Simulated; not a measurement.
Method: DFT PBE, scalar-relativistic, plane waves, PAW. All cells share a 420 eV cutoff and Γ-centred k meshes spaced about 0.3 Å⁻¹ or finer (0.25 for metals, 2π included). These runs have no spin polarisation.

These are static total energies at zero pressure.

Two relaxed structures of NbSnSe4:

A.

```yaml
crystal:
  lattice:
    - [-3.58856, 4.01734, 5.64879]
    - [3.58856, -4.01734, 5.64879]
    - [3.58856, 4.01734, -5.64879]
  atoms:
    - { symbol: Nb, position: [0.00000, 0.00000, 0.50000] }
    - { symbol: Nb, position: [0.00000, 0.50000, 0.00000] }
    - { symbol: Sn, position: [0.00000, 0.00000, 0.00000] }
    - { symbol: Sn, position: [0.50000, 0.00000, 0.50000] }
    - { symbol: Se, position: [0.22904, 0.25006, 0.52102] }
    - { symbol: Se, position: [0.77096, 0.74994, 0.47898] }
    - { symbol: Se, position: [0.22904, 0.70802, 0.97898] }
    - { symbol: Se, position: [0.77096, 0.29198, 0.02102] }
    - { symbol: Se, position: [0.23657, 0.24775, 0.98882] }
    - { symbol: Se, position: [0.24107, 0.75225, 0.48882] }
    - { symbol: Se, position: [0.75894, 0.24775, 0.51118] }
    - { symbol: Se, position: [0.76343, 0.75225, 0.01118] }
```

B.

```yaml
crystal:
  lattice:
    - [3.69502, 0.00000, 0.00000]
    - [-1.84751, 3.19998, 0.00000]
    - [0.00000, 0.00000, 13.64062]
  atoms:
    - { symbol: Nb, position: [0.00000, 0.00000, 0.00000] }
    - { symbol: Sn, position: [0.00000, 0.00000, 0.50000] }
    - { symbol: Se, position: [0.66667, 0.33333, 0.37890] }
    - { symbol: Se, position: [0.33333, 0.66667, 0.62110] }
    - { symbol: Se, position: [0.66667, 0.33333, 0.88426] }
    - { symbol: Se, position: [0.33333, 0.66667, 0.11574] }
```

**Question.** Which form is favoured at zero pressure, and by what margin per atom?

**Answer.** They are level within the accuracy (3 meV/atom apart, with A the lower in these runs). A has space group Imma (No. 74), 27.1 Å³/atom and no gap on its mesh; B has Nb and Sn ordered on cadmium iodide sites, space group P-3m1 (No. 164), 26.9 Å³/atom and no gap. In A, Nb is surrounded by 6 Se at 2.59–2.63 Å; Sn has 6 Se at 2.80–2.81 Å; Se on its first site has 1 Nb at 2.59 Å and 2 Sn at 2.81 Å; 1 more site not described. In B, Nb is surrounded by 6 Se at 2.65 Å; Sn has 6 Se at 2.70 Å; Se on its first site is surrounded by 3 Sn at 2.70 Å; 1 more site not described. Both come from trial cells of a structure search.

The k mesh leaves some 4 meV/atom of noise in the energy of each metallic cell. No dispersion correction is applied, so the spacing and binding between layers, chains or molecules are poorly described (P-3m1), and this can change margins and order among such cells. In P-3m1 an odd number of electrons in the primitive cell allows no gap without spin; a larger cell or a magnetic state could open one. Cells relaxed within their symmetry can be saddle points.

Time and hardware: of two of the runs behind this (PBE cell relaxation; inputs of 6 to 12 atoms), the shorter took 5.4 min of wall time and the longer 17 min, on one thread of Arm Neoverse V1. Launch command: `dft run input.yaml --threads 1 --pin off --max-ram 2560MiB --backend cpu --events-out ev --progress --plain --runs-dir out`. The hosts were shared, so the times are rough. The program was a development build.
